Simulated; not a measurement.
The calculation used DFT PBE, scalar-relativistic, plane waves, PAW. All cells share a 420 eV cutoff and Γ-centred k meshes spaced about 0.3 Å⁻¹ or finer (0.25 for metals, 2π included). Collinear spin in cells that started with moments and kept them past the coarse steps, no spin elsewhere.

These are static total energies at zero pressure. All come from trial cells, and lower structures may exist.

Task: Order these relaxed structures of Ti2PdS2 by energy, lowest first, with the energy over the lowest of them.
A. Space group I4/mmm (No. 139), tetragonal, a = 3.282 Å, c = 14.349 Å. Around Ti lie 4 S at 2.46 Å, 4 Pd at 2.89 Å and 1 S at 2.92 Å; Pd has 2 S at 2.53 Å, 8 Ti at 2.89 Å and 4 Pd at 3.28 Å; S has 4 Ti at 2.46 Å and 1 Pd at 2.53 Å.
B. Space group P4/mmm (No. 123), tetragonal, a = 3.204 Å, c = 9.349 Å. Ti is surrounded by 4 S at 2.46 Å and 4 Pd at 2.84 Å; around Pd lie 2 S at 2.68 Å, 8 Ti at 2.84 Å and 4 Pd at 3.20 Å; around S lie 4 Ti at 2.46 Å, 1 Pd at 2.68 Å and 4 S at 3.20 Å.
C. Space group P4/mbm (No. 127), tetragonal, a = 6.844 Å, c = 3.113 Å. Ti has 6 S at 2.53–2.55 Å, 1 Ti at 2.84 Å, 4 Pd at 3.05 Å and 2 Ti at 3.11 Å; Pd has 4 S at 2.61 Å, 8 Ti at 3.05 Å and 2 Pd at 3.11 Å; around S lie 6 Ti at 2.53–2.55 Å, 2 Pd at 2.61 Å, 1 S at 2.86 Å and 2 S at 3.11 Å.

Result: A (0 meV/atom), B (31 meV/atom), C (46 meV/atom). Forms: A I4/mmm; B P4/mmm; C P4/mbm. Counting S atoms around Pd and Ti (those within 1.25 times the shortest such distance or 1.15 times the sum of covalent radii; a plus sign parts nearer from farther groups): A has Ti 4+1, Pd 2; B has Ti 4, Pd 2; C has Ti 6, Pd 4.

Weakly bound directions are ill-defined at this level, which has no dispersion term (P4/mmm), and this can change margins and order among such cells. Cells relaxed within their symmetry can be saddle points. Some candidate types were left out of the draw beforehand, so a known form may be missing.

Run times: 6 of the runs behind this (PBE cell relaxation; inputs of 5 to 10 atoms) took 1.8 to 3 min of wall time each (median 2.1 min), on one thread of Intel Xeon Platinum 8488C (Sapphire Rapids). Launch command: `dft run input.yaml --threads 1 --pin off --max-ram 2560MiB --backend cpu --events-out ev --progress --plain --runs-dir out`. The hosts were shared with other jobs. The program was a development build.
